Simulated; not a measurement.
## Harmonic thermodynamics of Nb2MoS6

Computed with DFT PBE, scalar-relativistic, plane waves, PAW. Plane waves to 420 eV; Γ-centred k mesh 8×8×6; Fermi-Dirac smearing of 0.15 eV. No spin polarisation. Phonons by linear response, acoustic sum rule imposed.

The cell, relaxed at this level:
```xyz
9
Lattice="2.9205 -5.0181 -0.0254 2.9205 5.0181 -0.0254 -2.1511 0.0000 6.8182" Properties=species:S:1:pos:R:3 pbc="T T T"
Nb    3.0794   -1.6780   -0.0132
Nb    3.0794    1.6780   -0.0132
Mo    3.4108    0.0000    6.7303
S     2.7489   -1.6803    5.1822
S     2.7489    1.6803    5.1822
S    -0.2778    0.0000    5.4183
S     0.9650   -1.6049    1.4656
S     0.9650    1.6049    1.4656
S     3.8823    0.0000    1.5996
```

The structure comes from a generated guess, relaxed at this level; another structure or a mixture of phases may lie lower. In a metal, frequencies and elastic constants depend on the k mesh and the smearing, soft modes and shear constants most. The q mesh is coarse, so values between its points are rough. No dispersion correction is applied, so modes and constants that involve weak contacts between layers, chains or molecules come out too soft.

Force constants from linear response on a 2×2×1 q mesh, interpolated to a fine mesh.

Task: What is the zero-point energy per atom?

Result: 41.5 meV.

Task: How large are the vibrational entropy and heat capacity at 300 K?

Result: S = 3.47 k_B and C_V = 2.68 k_B per atom, 89 % of the Dulong–Petit value.

Task: Tabulate them against temperature.

Result:
| T (K) | F_vib (meV/atom) | S (k_B/atom) | C_V (k_B/atom) |
| --- | --- | --- | --- |
| 100 | 37.6 | 1.10 | 1.44 |
| 200 | 22.2 | 2.44 | 2.37 |
| 300 | -3.5 | 3.47 | 2.68 |
| 400 | -36.9 | 4.26 | 2.81 |
| 500 | -76.5 | 4.90 | 2.88 |
| 600 | -121.0 | 5.42 | 2.91 |
| 700 | -169.8 | 5.87 | 2.93 |
| 800 | -222.1 | 6.27 | 2.95 |
| 900 | -277.6 | 6.62 | 2.96 |
| 1000 | -336.0 | 6.93 | 2.97 |

Timing: the PBE phonon run behind this needed 59 min of wall time on 4 threads of Intel Xeon at 2.7 GHz, with a peak memory of 4.3 GiB. Launch command: `dft run input.yaml --threads 4 --pin off --max-ram 8192MiB --backend cpu --events-out ev --progress --plain --runs-dir out`. The host was shared, and the program was a development build.
